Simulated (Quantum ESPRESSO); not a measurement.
# VS2 (Fm-3m) in Quantum ESPRESSO: projected density of states with LDA+U

Aim: the projected density of states of VS2 with LDA+U.

Program: Quantum ESPRESSO 7.5. These are calculated values, not measurements. Logs are shortened: lines on timing, memory, paths and dates and some standing lists are left out, and cuts for length are marked.

**1. Starting point**

It takes space group Fm-3m (No. 225, cubic). The conventional cell has a = 5.824 Å, b = 5.824 Å, c = 5.824 Å, α = 90.00°, β = 90.00°, γ = 90.00°. V (site symmetry m-3m) is surrounded by 8 S at 2.52 Å. Around S (site symmetry -43m) lie 4 V at 2.52 Å.

The cell comes from a database or a generator and needn't be the stable form of this composition.

**2. Projected density of states, LDA+U**

The input, pw.in:

```
&CONTROL
  calculation = 'scf'
  prefix = 'pwscf'
  outdir = './tmp'
  pseudo_dir = './pseudo'
  tprnfor = .true.
  disk_io = 'low'
/
&SYSTEM
  ibrav = 0
  nat = 3
  ntyp = 2
  ecutwfc = 45
  ecutrho = 360
  nbnd = 22
  occupations = 'smearing'
  smearing = 'gaussian'
  degauss = 0.00367493
  nosym = .true.
/
&ELECTRONS
  conv_thr = 7.5d-07
  electron_maxstep = 100
  mixing_beta = 0.3
  mixing_ndim = 12
  startingpot = 'file'
  mixing_fixed_ns = 12
/
ATOMIC_SPECIES
V     50.9415 v_lda_v1.4.uspp.F.UPF
S     32.0600 s_lda_v1.4.uspp.F.UPF
CELL_PARAMETERS angstrom
   0.0000000000    2.9120647800    2.9120647800
   2.9120647800    0.0000000000    2.9120647800
   2.9120647800    2.9120647800    0.0000000000
ATOMIC_POSITIONS crystal
V      0.0000000000    0.0000000000    0.0000000000
S      0.2500000000    0.2500000000    0.2500000000
S      0.7500000000    0.7500000000    0.7500000000
K_POINTS automatic
5 5 5 0 0 0
HUBBARD {ortho-atomic}
U V-3d 4.0
```

The input, nscf.in:

```
&CONTROL
  calculation = 'nscf'
  prefix = 'pwscf'
  outdir = './tmp'
  pseudo_dir = './pseudo'
  disk_io = 'low'
/
&SYSTEM
  ibrav = 0
  nat = 3
  ntyp = 2
  ecutwfc = 45
  ecutrho = 360
  nbnd = 22
  occupations = 'tetrahedra_opt'
  nosym = .true.
/
&ELECTRONS
  conv_thr = 1d-08
  electron_maxstep = 100
  mixing_beta = 0.3
  mixing_ndim = 12
  startingpot = 'file'
  mixing_fixed_ns = 12
/
ATOMIC_SPECIES
V     50.9415 v_lda_v1.4.uspp.F.UPF
S     32.0600 s_lda_v1.4.uspp.F.UPF
CELL_PARAMETERS angstrom
   0.0000000000    2.9120647800    2.9120647800
   2.9120647800    0.0000000000    2.9120647800
   2.9120647800    2.9120647800    0.0000000000
ATOMIC_POSITIONS crystal
V      0.0000000000    0.0000000000    0.0000000000
S      0.2500000000    0.2500000000    0.2500000000
S      0.7500000000    0.7500000000    0.7500000000
K_POINTS automatic
8 8 8 0 0 0
HUBBARD {ortho-atomic}
U V-3d 4.0
```

The input, projwfc.in:

```
&PROJWFC
  prefix = 'pwscf'
  outdir = './tmp'
  filpdos = 'p'
  Emin = -5
  Emax = 20
  DeltaE = 0.05
/
```

The input, start.in:

```
&CONTROL
  calculation = 'scf'
  prefix = 'pwscf'
  outdir = './tmp'
  pseudo_dir = './pseudo'
  disk_io = 'nowf'
/
&SYSTEM
  ibrav = 0
  nat = 3
  ntyp = 2
  ecutwfc = 45
  ecutrho = 360
  nbnd = 22
  occupations = 'smearing'
  smearing = 'gaussian'
  degauss = 0.00367493
  nosym = .true.
/
&ELECTRONS
  conv_thr = 7.5d-07
  electron_maxstep = 1
  mixing_beta = 0.3
  mixing_ndim = 12
  scf_must_converge = .false.
/
ATOMIC_SPECIES
V     50.9415 v_lda_v1.4.uspp.F.UPF
S     32.0600 s_lda_v1.4.uspp.F.UPF
CELL_PARAMETERS angstrom
   0.0000000000    2.9120647800    2.9120647800
   2.9120647800    0.0000000000    2.9120647800
   2.9120647800    2.9120647800    0.0000000000
ATOMIC_POSITIONS crystal
V      0.0000000000    0.0000000000    0.0000000000
S      0.2500000000    0.2500000000    0.2500000000
S      0.7500000000    0.7500000000    0.7500000000
K_POINTS automatic
5 5 5 0 0 0
HUBBARD {ortho-atomic}
U V-3d 4.0
```

The input, occup.txt:

```
 0.2693  0.2016 -0.0954  0.0184 -0.1097
 0.2016  0.1509 -0.0714  0.0138 -0.0821
-0.0954 -0.0714  0.0338 -0.0065  0.0389
 0.0184  0.0138 -0.0065  0.0013 -0.0075
-0.1097 -0.0821  0.0389 -0.0075  0.0447
 0.0000  0.0000  0.0000  0.0000  0.0000
 0.0000  0.0000  0.0000  0.0000  0.0000
 0.0000  0.0000  0.0000  0.0000  0.0000
 0.0000  0.0000  0.0000  0.0000  0.0000
 0.0000  0.0000  0.0000  0.0000  0.0000
 0.0000  0.0000  0.0000  0.0000  0.0000
 0.0000  0.0000  0.0000  0.0000  0.0000
 0.0000  0.0000  0.0000  0.0000  0.0000
 0.0000  0.0000  0.0000  0.0000  0.0000
 0.0000  0.0000  0.0000  0.0000  0.0000
```

Potentials or basis: GBRV 1.5 LDA.

The run is started by

```sh
$ OMP_NUM_THREADS=1 pw.x -in start.in > start.out
$ cp occup.txt tmp/pwscf.save/occup.txt
$ OMP_NUM_THREADS=1 pw.x -in pw.in > pw.out
$ OMP_NUM_THREADS=1 pw.x -in nscf.in > nscf.out
$ OMP_NUM_THREADS=1 projwfc.x -in projwfc.in > projwfc.out
```

start.out:

```text
This program is part of the open-source Quantum ESPRESSO suite
     for quantum simulation of materials; please cite
[... 6 lines left out ...]
     --------------------
     sticks:   dense  smooth     PW     G-vecs:    dense   smooth      PW
     Sum        1507     745    241                38517    13635    2397

     Using Slab Decomposition

     bravais-lattice index     =            0
     lattice parameter (alat)  =       7.7824  a.u.
     unit-cell volume          =     333.2957 (a.u.)^3
     number of atoms/cell      =            3
     number of atomic types    =            2
     number of electrons       =        25.00
     number of Kohn-Sham states=           22
     kinetic-energy cutoff     =      45.0000  Ry
     charge density cutoff     =     360.0000  Ry
     scf convergence threshold =      7.5E-07
     mixing beta               =       0.3000
     number of iterations used =           12  plain     mixing
     Exchange-correlation=  SLA  PZ   NOGX NOGC
                           (   1   1   0   0   0   0   0)
     Hubbard projectors: ortho-atomic
     Hubbard parameters of DFT+U (Dudarev formulation) in eV:
     U(V-3d) =  4.0000

     Internal variables: lda_plus_u =T, lda_plus_u_kind = 0

     Internal variables: orbital_resolved =F, hub_pot_fix =F, apply_U = F

     celldm(1)=   7.782424  celldm(2)=   0.000000  celldm(3)=   0.000000
     celldm(4)=   0.000000  celldm(5)=   0.000000  celldm(6)=   0.000000

     crystal axes: (cart. coord. in units of alat)
               a(1) = (   0.000000   0.707107   0.707107 )
               a(2) = (   0.707107   0.000000   0.707107 )
               a(3) = (   0.707107   0.707107   0.000000 )

     reciprocal axes: (cart. coord. in units 2 pi/alat)
               b(1) = ( -0.707107  0.707107  0.707107 )
               b(2) = (  0.707107 -0.707107  0.707107 )
               b(3) = (  0.707107  0.707107 -0.707107 )

     PseudoPot. # 1 for V  read from file:
     v_lda_v1.4.uspp.F.UPF
     Pseudo is Ultrasoft + core correction, Zval = 13.0
     Generated by new atomic code, or converted to UPF format
     Using radial grid of  853 points,  6 beta functions with:
                l(1) =   0
                l(2) =   0
                l(3) =   1
                l(4) =   1
                l(5) =   2
                l(6) =   2
     Q(r) pseudized with  8 coefficients,  rinner =    1.100   1.100   1.100
                                                       1.100   1.100

     PseudoPot. # 2 for S  read from file:
     s_lda_v1.4.uspp.F.UPF
     Pseudo is Ultrasoft + core correction, Zval =  6.0
     Generated by new atomic code, or converted to UPF format
     Using radial grid of  907 points,  6 beta functions with:
                l(1) =   0
                l(2) =   0
                l(3) =   1
                l(4) =   1
                l(5) =   2
                l(6) =   2
     Q(r) pseudized with  8 coefficients,  rinner =    1.300   1.300   1.300
                                                       1.300   1.300

     atomic species   valence    mass     pseudopotential
     V                13.00    50.94150     V ( 1.00)
     S                 6.00    32.06000     S ( 1.00)

     No symmetry found

   Cartesian axes

     site n.     atom                  positions (alat units)
         1        V      tau(   1) = (   0.0000000   0.0000000   0.0000000  )
         2        S      tau(   2) = (   0.3535534   0.3535534   0.3535534  )
         3        S      tau(   3) = (   1.0606602   1.0606602   1.0606602  )

     number of k points=    63  Gaussian smearing, width (Ry)=  0.0037
                       cart. coord. in units 2pi/alat
        k(    1) = (   0.0000000   0.0000000   0.0000000), wk =   0.0160000
        k(    2) = (   0.1414214   0.1414214  -0.1414214), wk =   0.0320000
        k(    3) = (   0.2828427   0.2828427  -0.2828427), wk =   0.0320000
        k(    4) = (   0.1414214  -0.1414214   0.1414214), wk =   0.0320000
        k(    5) = (   0.2828427  -0.0000000   0.0000000), wk =   0.0320000
        k(    6) = (   0.4242641   0.1414214  -0.1414214), wk =   0.0320000
[... 55 lines left out ...]
        k(   62) = (  -0.7071068   0.1414214   0.4242641), wk =   0.0320000
        k(   63) = (  -0.5656854   0.2828427   0.2828427), wk =   0.0320000

     Dense  grid:    38517 G-vectors     FFT dimensions: (  48,  48,  48)

     Smooth grid:    13635 G-vectors     FFT dimensions: (  36,  36,  36)

     Check: negative core charge=   -0.000002

     The initial density is read from file :

     negative rho (up, down):  8.704E-04 0.000E+00
     Number of Hubbard iterations with fixed ns = 12

     STARTING HUBBARD OCCUPATIONS:

     =================== HUBBARD OCCUPATIONS ===================
     ------------------------ ATOM    1 ------------------------
     Tr[ns(  1)] =   1.00000
     eigenvalues:
      -0.000 -0.000  0.000  0.000  0.500
     eigenvectors (columns):
      -0.191  0.586  0.285 -0.022 -0.734
       0.263 -0.677  0.122 -0.395 -0.549
       0.664  0.395  0.263 -0.516  0.260
      -0.283  0.167 -0.709 -0.623 -0.050
      -0.611 -0.122  0.577 -0.436  0.299
     occupation matrix ns (before diag.):
       0.269  0.202 -0.095  0.018 -0.110
       0.202  0.151 -0.071  0.014 -0.082
      -0.095 -0.071  0.034 -0.006  0.039
       0.018  0.014 -0.006  0.001 -0.007
      -0.110 -0.082  0.039 -0.007  0.045

     Number of occupied Hubbard levels =    1.0000

     Atomic wfc used for Hubbard projectors are orthogonalized

     Starting wfcs are   18 randomized atomic wfcs +    4 random wfcs

     Self-consistent Calculation

     iteration #  1     ecut=    45.00 Ry     beta= 0.30
     Davidson diagonalization with overlap
     c_bands:  1 eigenvalues not converged
     c_bands:  1 eigenvalues not converged
     c_bands:  1 eigenvalues not converged
     c_bands:  1 eigenvalues not converged
     c_bands:  1 eigenvalues not converged
     c_bands:  1 eigenvalues not converged
     c_bands:  1 eigenvalues not converged
     c_bands:  1 eigenvalues not converged
     c_bands:  1 eigenvalues not converged
     c_bands:  1 eigenvalues not converged
     c_bands:  1 eigenvalues not converged
     c_bands:  1 eigenvalues not converged
     c_bands:  1 eigenvalues not converged
     c_bands:  1 eigenvalues not converged
     c_bands:  1 eigenvalues not converged
     ethr =  1.00E-05,  avg # of iterations = 17.6

     =================== HUBBARD OCCUPATIONS ===================
     ------------------------ ATOM    1 ------------------------
     Tr[ns(  1)] =   9.54986
     eigenvalues:
       0.942  0.942  0.949  0.969  0.974
     eigenvectors (columns):
      -0.000  0.001 -0.282 -0.067  0.957
      -0.564  0.167  0.776 -0.001  0.228
      -0.724 -0.571 -0.371 -0.000 -0.109
      -0.001 -0.000 -0.018  0.998  0.064
      -0.397  0.804 -0.424 -0.000 -0.126
     occupation matrix ns (before diag.):
       0.972  0.006 -0.003  0.000 -0.003
       0.006  0.948 -0.003  0.000 -0.003
      -0.003 -0.003  0.943 -0.000  0.002
       0.000  0.000 -0.000  0.969 -0.000
      -0.003 -0.003  0.002 -0.000  0.943

     Number of occupied Hubbard levels =    9.5499

     RESET ns to initial values (iter <= mixing_fixed_ns)

     total energy              =    -180.94057121 Ry
     estimated scf accuracy    <      31.44245205 Ry
[... 507 lines left out ...]
     iteration # 56     ecut=    45.00 Ry     beta= 0.30
     Davidson diagonalization with overlap
     ethr =  3.43E-09,  avg # of iterations =  2.0

     negative rho (up, down):  5.488E-04 0.000E+00

     End of self-consistent calculation

     =================== HUBBARD OCCUPATIONS ===================
     ------------------------ ATOM    1 ------------------------
     Tr[ns(  1)] =   3.75273
     eigenvalues:
       0.063  0.281  0.284  0.406  0.843
     eigenvectors (columns):
       0.012 -0.001  0.002  0.000 -1.000
      -0.000 -1.000  0.012 -0.002  0.001
      -0.000 -0.012 -1.000  0.000 -0.002
       1.000 -0.000 -0.000 -0.000  0.012
       0.000 -0.002  0.000  1.000  0.000
     occupation matrix ns (before diag.):
       0.843 -0.000  0.001 -0.010 -0.000
      -0.000  0.281 -0.000  0.000 -0.000
       0.001 -0.000  0.284  0.000  0.000
      -0.010  0.000  0.000  0.063 -0.000
      -0.000 -0.000  0.000 -0.000  0.406

     Number of occupied Hubbard levels =    3.7527

          k = 0.0000 0.0000 0.0000 (  1687 PWs)   bands (ev):

   -54.0618 -28.6574 -28.6224 -27.3783  -5.1860  -0.3319   4.8054   5.1244
     5.1321   8.7315   9.7322   9.7526   9.7535  10.7838  12.6357  13.5459
    13.5688  14.4879  14.4980  14.8360  16.3555  18.3463

          k = 0.1414 0.1414-0.1414 (  1714 PWs)   bands (ev):

   -54.0615 -28.6594 -28.6244 -27.3806  -4.8036  -1.0318   5.1167   5.3499
     5.8232   7.9345   8.5763   8.6182   9.9498  11.3086  11.8829  12.8413
    13.2173  15.7544  15.7878  16.0718  17.8348  19.1450

          k = 0.2828 0.2828-0.2828 (  1685 PWs)   bands (ev):

   -54.0611 -28.6628 -28.6275 -27.3843  -3.7763  -2.3771   5.5906   5.9147
     6.6296   7.1882   7.2967   7.3757   9.4472  11.1182  11.5748  12.8574
    13.3816  16.9471  18.1475  18.3492  18.8921  21.3186

          k = 0.1414-0.1414 0.1414 (  1714 PWs)   bands (ev):
[... 7 lines left out ...]
   -54.0615 -28.6591 -28.6271 -27.3801  -4.6897  -1.0974   4.7855   5.0552
     6.5345   6.8754   9.1155   9.3667   9.5566  11.1892  12.0577  12.7898
    13.4589  14.1129  16.9930  17.3832  17.4426  18.2812

          k = 0.4243 0.1414-0.1414 (  1700 PWs)   bands (ev):

   -54.0611 -28.6616 -28.6305 -27.3830  -3.9272  -1.9581   4.9080   5.0969
     5.2134   8.2372   8.3923   8.6441   9.4926  11.2310  11.8707  12.8228
    13.2175  15.0671  18.6648  18.9828  19.1186  19.4670

          k =-0.1414-0.4243 0.4243 (  1704 PWs)   bands (ev):
[... 49 lines left out ...]
   -54.0615 -28.6621 -28.6241 -27.3801  -4.6900  -1.0963   4.7861   5.0493
     6.5452   6.8824   9.1019   9.3663   9.5528  11.1910  12.0585  12.7724
    13.4813  14.1068  17.0009  17.3798  17.4392  18.2832

          k = 0.1414 0.4243-0.1414 (  1700 PWs)   bands (ev):

   -54.0611 -28.6656 -28.6266 -27.3830  -3.9277  -1.9568   4.9139   5.0989
     5.2099   8.2390   8.3904   8.6484   9.4798  11.2344  11.8674  12.8141
    13.2304  15.0616  18.6631  18.9873  19.1189  19.4677

          k =-0.4243-0.1414 0.4243 (  1704 PWs)   bands (ev):
[... 109 lines left out ...]
   -54.0611 -28.6657 -28.6264 -27.3830  -3.9277  -1.9568   4.9136   5.0990
     5.2098   8.2393   8.3897   8.6493   9.4796  11.2342  11.8674  12.8139
    13.2306  15.0617  18.6630  18.9874  19.1189  19.4676

          k = 0.0000 0.5657-0.2828 (  1693 PWs)   bands (ev):

   -54.0609 -28.6670 -28.6296 -27.3837  -3.2077  -2.4825   3.9399   4.2363
     6.1726   7.2868   8.4431   9.4064  10.2521  11.3478  12.4022  12.6250
    13.0368  15.5691  17.3369  18.8982  20.3814  20.8698

          k =-0.5657-0.0000 0.2828 (  1693 PWs)   bands (ev):
[... 157 lines left out ...]
   -54.0610 -28.6637 -28.6297 -27.3852  -3.1480  -2.8031   4.3738   5.4858
     5.7353   7.1310   8.1582   9.0911   9.5515  11.1951  11.9303  12.6928
    13.1857  16.8420  17.3962  18.8090  19.8929  20.9963

     the Fermi energy is     9.7441 ev

!    total energy              =    -193.03984019 Ry
     estimated scf accuracy    <       0.00000045 Ry
     smearing contrib. (-TS)   =      -0.00020295 Ry
     internal energy E=F+TS    =    -193.03963724 Ry

     The total energy is F=E-TS. E is the sum of the following terms:
     one-electron contribution =     -74.18086889 Ry
     hartree contribution      =      47.37200647 Ry
     xc contribution           =     -36.21947687 Ry
     ewald contribution        =    -130.25761184 Ry
     Hubbard energy            =       0.24631389 Ry

     convergence has been achieved in  56 iterations

     negative rho (up, down):  5.488E-04 0.000E+00

     Forces acting on atoms (cartesian axes, Ry/au):

     atom    1 type  1   force =    -0.00000030    0.00000054    0.00000045
     atom    2 type  2   force =     0.00000580    0.00001152    0.00000577
     atom    3 type  2   force =    -0.00000550   -0.00001207   -0.00000622

     Total force =     0.000020     Total SCF correction =     0.000108
     SCF correction compared to forces is large: reduce conv_thr to get better values

=------------------------------------------------------------------------------=
   JOB DONE.
=------------------------------------------------------------------------------=
```

Run time: 8.4 min. Hardware: 1 thread of Arm Neoverse V1, shared host; peak memory 0.22 GiB.

Results:

```
Free energy            : -2626.4408 eV
Band gap on the k mesh : none (metal or under the smearing width)
Loewdin charges        : V +0.76; S -0.28 e
```

States per cell in windows of 0.5 eV (zero at the Fermi level; states under -8 eV left out):
| from (eV) | total | V#1 d wfc4 | S#2 p wfc2 | S#3 p wfc2 | V#1 s wfc3 | S#2 s wfc1 | S#3 s wfc1 |
| --- | --- | --- | --- | --- | --- | --- | --- |
| -8.0 | 0.00 | 0.00 | 0.00 | 0.00 | 0.00 | 0.00 | 0.00 |
| -7.5 | 0.00 | 0.00 | 0.00 | 0.00 | 0.00 | 0.00 | 0.00 |
| -7.0 | 0.10 | 0.01 | 0.04 | 0.04 | 0.01 | 0.00 | 0.00 |
| -6.5 | 0.35 | 0.02 | 0.14 | 0.14 | 0.04 | 0.00 | 0.00 |
| -6.0 | 0.50 | 0.04 | 0.20 | 0.20 | 0.03 | 0.01 | 0.01 |
| -5.5 | 0.88 | 0.08 | 0.37 | 0.37 | 0.03 | 0.01 | 0.01 |
| -5.0 | 1.59 | 0.21 | 0.66 | 0.66 | 0.03 | 0.01 | 0.01 |
| -4.5 | 1.08 | 0.17 | 0.43 | 0.43 | 0.02 | 0.01 | 0.01 |
| -4.0 | 1.01 | 0.16 | 0.39 | 0.39 | 0.02 | 0.02 | 0.02 |
| -3.5 | 0.52 | 0.08 | 0.20 | 0.20 | 0.01 | 0.01 | 0.01 |
| -3.0 | 0.76 | 0.14 | 0.29 | 0.29 | 0.00 | 0.01 | 0.01 |
| -2.5 | 0.91 | 0.18 | 0.34 | 0.34 | 0.01 | 0.02 | 0.02 |
| -2.0 | 0.87 | 0.21 | 0.30 | 0.30 | 0.01 | 0.01 | 0.01 |
| -1.5 | 1.23 | 0.42 | 0.38 | 0.38 | 0.01 | 0.01 | 0.01 |
| -1.0 | 1.22 | 0.52 | 0.32 | 0.32 | 0.01 | 0.01 | 0.01 |
| -0.5 | 2.10 | 1.41 | 0.30 | 0.30 | 0.02 | 0.01 | 0.01 |
| 0.0 | 0.53 | 0.23 | 0.14 | 0.14 | 0.00 | 0.01 | 0.01 |
| 0.5 | 0.23 | 0.05 | 0.08 | 0.08 | 0.00 | 0.00 | 0.00 |
| 1.0 | 1.45 | 1.23 | 0.06 | 0.06 | 0.02 | 0.00 | 0.00 |
| 1.5 | 1.41 | 1.10 | 0.10 | 0.10 | 0.01 | 0.02 | 0.02 |
| 2.0 | 1.02 | 0.64 | 0.15 | 0.15 | 0.00 | 0.02 | 0.02 |
| 2.5 | 1.47 | 0.95 | 0.21 | 0.21 | 0.00 | 0.02 | 0.02 |
| 3.0 | 1.82 | 1.11 | 0.31 | 0.31 | 0.00 | 0.01 | 0.01 |
| 3.5 | 1.13 | 0.70 | 0.20 | 0.20 | 0.00 | 0.00 | 0.00 |
| 4.0 | 0.01 | 0.00 | 0.00 | 0.00 | 0.00 | 0.00 | 0.00 |
| 4.5 | 0.27 | 0.03 | 0.01 | 0.01 | 0.02 | 0.00 | 0.00 |
| 5.0 | 0.41 | 0.04 | 0.01 | 0.01 | 0.04 | 0.00 | 0.00 |
| 5.5 | 0.44 | 0.03 | 0.01 | 0.01 | 0.05 | 0.00 | 0.00 |
| 6.0 | 0.51 | 0.03 | 0.02 | 0.02 | 0.08 | 0.00 | 0.00 |
| 6.5 | 0.54 | 0.02 | 0.02 | 0.02 | 0.10 | 0.00 | 0.00 |
| 7.0 | 0.58 | 0.02 | 0.01 | 0.01 | 0.09 | 0.01 | 0.01 |
| 7.5 | 0.64 | 0.02 | 0.02 | 0.02 | 0.12 | 0.01 | 0.01 |

Eigenvalues of the final occupation matrices:
| site | spin | trace | eigenvalues |
| --- | --- | --- | --- |
| V 1 3d | each | 1.88 | 0.06 0.28 0.28 0.41 0.84 |

Caveat: the k mesh is coarse (spacing up to 0.37 Å⁻¹), so the values aren't converged; the run has no spin polarisation; U without spin polarisation on a metal has little footing.
